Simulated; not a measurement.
Computed with DFT PBE, scalar-relativistic, plane waves, PAW. All cells share a 420 eV cutoff and Γ-centred k meshes spaced about 0.3 Å⁻¹ or finer (0.25 for metals, 2π included). No spin polarisation.

All energies are static (0 K, no zero-point motion).

Two forms of Be3CdSe4 were relaxed alike.

A. Space group P-43m (No. 215), cubic, a = 5.445 Å. Be is surrounded by 4 Se at 2.30 Å; Cd is surrounded by 4 Se at 2.57 Å; Se has 3 Be at 2.30 Å and 1 Cd at 2.57 Å.

B. Space group I-42m (No. 121), tetragonal, a = 5.456 Å, c = 10.735 Å. Around Be on a site of symmetry -42m lie 4 Se at 2.25 Å; around Be on a site of symmetry -4 lie 4 Se at 2.29 Å; Cd has 4 Se at 2.61 Å; Se has 3 Be at 2.25–2.29 Å and 1 Cd at 2.61 Å.

Question: Which form is favoured at zero pressure, and by what margin per atom?

Answer: B is lower, by 33 meV/atom. A has Be and Cd ordered on zinc blende sites, space group P-43m (No. 215), 20.2 Å³/atom and a gap of 2.61 eV on its mesh; B has Be and Cd ordered on zinc blende sites, space group I-42m (No. 121), 20.0 Å³/atom and a gap of 2.61 eV. Both come from trial cells of a structure search, whose lowest cell (Pmn2_1, 19.9 Å³/atom) lies 13 meV/atom below the lower of the two.

Kohn–Sham gaps at this level usually fall short of measured ones. With atoms moved at random, B came back. A had no clear such test and can be a saddle point. Some structure types and database cells were kept out of the candidates from the start, so a known form may be missing.

Run times: 3 of the runs behind this (PBE cell relaxation; inputs of 8 to 16 atoms) took 18 s to 4.7 min of wall time each, on one thread of Intel Xeon 6975P-C (Granite Rapids). Launch command: `dft run input.yaml --threads 1 --pin off --max-ram 2560MiB --backend cpu --events-out ev --progress --plain --runs-dir out`. The hosts were shared, so the times are rough. The program was a development build.
